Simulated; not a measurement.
This input for CdI2-type MoS₂ was spoiled on purpose:

```yaml
crystal:
  lattice:
    - [3.193411232995, 0.0, 0.0]
    - [-1.596705616498, 2.765575252504, 0.0]
    - [0.0, 0.0, 6.7716536175]
  atoms:
    - { symbol: Mo, position: [0.0, 0.0, 0.0], spin: 2.0 }
    - { symbol: S, position: [0.3333333333333, 0.6666666666667, 0.2338421089] }
    - { symbol: S, position: [0.6666666666667, 0.3333333333333, 0.7661578911] }
basis:
  ecutwfc: 420
  ecutrho_ratio: 0
kpoints:
  mp_grid: { grid: [12, 12, 6] }
hamiltonian:
  xc: pbe
scf:
  occupations: { method: gaussian, width: 0.05 }
  max_iter: 80
output:
  forces: true
  stress: true
magnetization:
  spin_polarized: true
```

Launched as:
```sh
dft run input.yaml --threads 2 --pin off --max-ram 2662MiB --backend cpu --events-out ev --progress --plain --runs-dir out
```

Question: What is wrong with it?

Answer: A density cutoff under the waves'. Against the sound input: basis.ecutrho_ratio: 4 → 0 (the cap on iterations is only a precaution).

What the program printed:

```
Error: invalid value for `basis.ecutrho_ratio`: must be in [1, 1024]; got 0
```

The input was refused before any iteration. Cost: 0.04 s on 2 threads of Arm Neoverse V1 (shared host), peak memory 0.07 GiB. The run before the change (PBE, 420 eV, 12×12×6 mesh) gave:

| run | P (GPa) | gap on the mesh (eV) | cell moment (μB) | largest force component (eV/Å) |
| --- | --- | --- | --- | --- |
| sound | 0.0 | metal | 0.00 | 0.001 |

The two runs also differ in their start: the sound one had the moments 0.05, 0.00, 0.00 μB typed, and went on from the state of an earlier run.

The start was a prototype's sites filled with these elements. The Crystallography Open Database lists the compound in space groups R3m, R-3m, P63/mmc, so this is a trial structure.

Of that run: The structure is built of weakly bound layers, and this functional has no dispersion term, so their spacing and all that hangs on it (volume, the soft elastic constants, low modes, dielectric constants) are poorly given.
